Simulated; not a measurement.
Theory: DFT PBE, scalar-relativistic, plane waves, PAW, and for the lanthanide a 4f-in-core norm-conserving potential. All cells share a 690 eV cutoff and Γ-centred k meshes spaced at most about 0.3 Å⁻¹ (about 0.25 or finer for metals, 2π included). No spin polarisation in the final relaxations.

All energies are static (0 K, no zero-point motion).

Two forms of TmZnS3 were relaxed alike.

A.

Space group P4/mmm (No. 123). a = 3.665 Å, b = 3.665 Å, c = 7.935 Å, α = 90.00°, β = 90.00°, γ = 90.00°
```json
{"atom": "Tm", "site": "1b", "symmetry": "4/mmm", "x": "0.0000", "y": "0.0000", "z": "0.5000"}
{"atom": "Zn", "site": "1c", "symmetry": "4/mmm", "x": "0.5000", "y": "0.5000", "z": "0.0000"}
{"atom": "S", "site": "2g", "symmetry": "4mm", "x": "0.0000", "y": "0.0000", "z": "0.1622"}
{"atom": "S", "site": "1d", "symmetry": "4/mmm", "x": "0.5000", "y": "0.5000", "z": "0.5000"}
```

B.

Space group Pm-3m (No. 221). a = 4.638 Å, b = 4.638 Å, c = 4.638 Å, α = 90.00°, β = 90.00°, γ = 90.00°
```json
{"atom": "Tm", "site": "1a", "symmetry": "m-3m", "x": "0.0000", "y": "0.0000", "z": "0.0000"}
{"atom": "Zn", "site": "1b", "symmetry": "m-3m", "x": "0.5000", "y": "0.5000", "z": "0.5000"}
{"atom": "S", "site": "3c", "symmetry": "4/mm.m", "x": "0.0000", "y": "0.5000", "z": "0.5000"}
```

Question: Which form is favoured at zero pressure, and by what margin per atom?

Answer: A is lower, by 148 meV/atom. A has space group P4/mmm (No. 123), 21.3 Å³/atom and no gap on its mesh; B has the cubic perovskite type, space group Pm-3m (No. 221), 20.0 Å³/atom and no gap. Counting S atoms around Tm and Zn (those within 1.25 times the shortest such distance or 1.15 times the sum of covalent radii, 1.27 where that leaves under three; the shortest distance is added where it exceeds 1.18 times the sum of covalent radii), A has Tm 6, Zn 8 from 2.9 Å and B has Tm 12, Zn 6. The lower one is the more open, so pressure narrows the difference. In A, Tm has 6 S at 2.59–2.68 Å; Zn has 8 S at 2.89 Å; S on a site of symmetry 4mm is surrounded by 1 S at 2.57 Å, 1 Tm at 2.68 Å and 4 Zn at 2.89 Å; 1 more site not described. In B, around Tm lie 12 S at 3.28 Å; Zn is surrounded by 6 S at 2.32 Å; around S lie 2 Zn at 2.32 Å, 4 Tm at 3.28 Å and 8 S at 3.28 Å. Both come from invented guesses.

In P4/mmm, Pm-3m an odd number of valence electrons (the lanthanide is held trivalent, its 4f shell in the core) allows no gap without spin; another valence of the lanthanide, a larger cell or a magnetic state could open one. Cells relaxed within their symmetry can be saddle points.

The lanthanide is trivalent by construction, without f bands, f moments or other valences.

Cost: of two of the runs behind this (PBE cell relaxation; inputs of 5 atoms), the shorter took 99 s of wall time and the longer 4.2 min, on one thread of Intel Xeon at 2.5 GHz (Skylake/Cascade Lake). Launch command: `dft run input.yaml --threads 1 --pin off --max-ram 2560MiB --backend cpu --events-out ev --progress --plain --runs-dir out`. The hosts were shared, and the program was a development build.
